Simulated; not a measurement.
Computed with an electronic-structure code, DFT PBE, scalar-relativistic, plane waves, PAW. All cells share a 420 eV cutoff and Γ-centred k meshes spaced about 0.3 Å⁻¹ or finer (0.25 for metals, 2π included). No spin polarisation.

Temperature and zero-point effects are left out.

Two forms of La2NbO5 were relaxed alike.

A.

```
CELL_PARAMETERS angstrom
-1.98937 1.98937 7.99218
1.98937 -1.98937 7.99218
1.98937 1.98937 -7.99218
ATOMIC_POSITIONS crystal
La 0.35046 0.35046 0.00000
La 0.69082 0.69082 0.00000
Nb 0.99411 0.99411 0.00000
O 0.10907 0.10907 0.00000
O 0.46452 0.96452 0.50000
O 0.96452 0.46452 0.50000
O 0.26575 0.76575 0.50000
O 0.76575 0.26575 0.50000
```

B.

```
CELL_PARAMETERS angstrom
-4.51564 4.51564 3.09731
4.51564 -4.51564 3.09731
4.51564 4.51564 -3.09731
ATOMIC_POSITIONS crystal
La 0.17472 0.38855 0.56327
La 0.38855 0.82528 0.21382
La 0.61145 0.17472 0.78618
La 0.82528 0.61145 0.43673
Nb 0.77435 0.77435 0.00000
Nb 0.22565 0.22565 0.00000
O 0.63372 0.53666 0.71578
O 0.82088 0.91794 0.28422
O 0.91794 0.63372 0.09706
O 0.53666 0.82088 0.90294
O 0.17912 0.08206 0.71578
O 0.36629 0.46334 0.28422
O 0.46334 0.17912 0.09706
O 0.08206 0.36629 0.90294
O 0.75000 0.25000 0.50000
O 0.25000 0.75000 0.50000
```

Problem. Which would you expect to be lower, and how large is the difference?

Solution. B is lower, by 55 meV/atom. A has space group I4mm (No. 107), 15.8 Å³/atom and no gap on its mesh; B has space group I4/m (No. 87), 15.8 Å³/atom and a gap of 1.67 eV. Counting O atoms around La and Nb (those within 1.25 times the shortest such distance or 1.15 times the sum of covalent radii, 1.27 where that leaves under three; a plus sign parts nearer from farther groups), A has La 4+4, Nb 1+4 and B has La 8, Nb 4. In A, around La on its first site lie 4 O at 2.41 Å, 4 O at 2.70 Å and 4 Nb at 3.63 Å; Nb is surrounded by 1 O at 1.84 Å, 4 O at 2.04 Å and 4 La at 3.63 Å; O on a site of symmetry 4mm has 1 Nb at 1.84 Å; 3 more sites not described. In B, La has 8 O at 2.43–2.62 Å and 2 Nb at 3.54 Å; around Nb lie 4 O at 1.94 Å, 1 Nb at 2.80 Å, 1 Nb at 3.40 Å and 4 La at 3.54 Å; O on a site of symmetry 1 is surrounded by 1 Nb at 1.94 Å, 3 La at 2.57–2.62 Å and 5 O at 2.71–3.03 Å; 1 more site not described. Both come from trial cells of a structure search.

Kohn–Sham gaps at this level usually fall short of measured ones. In I4mm an odd number of electrons in the primitive cell allows no gap without spin; a larger cell or a magnetic state could open one. Cells relaxed within their symmetry can be saddle points.

Cost: of two of the runs behind this (PBE cell relaxation; inputs of 8 to 16 atoms), the shorter took 5.4 min of wall time and the longer 10 min, on one thread of AMD EPYC 7R43 (Zen 3). Launch command: `dft run input.yaml --threads 1 --pin off --max-ram 2560MiB --backend cpu --events-out ev --progress --plain --runs-dir out`. The hosts were shared, and the program was a development build.
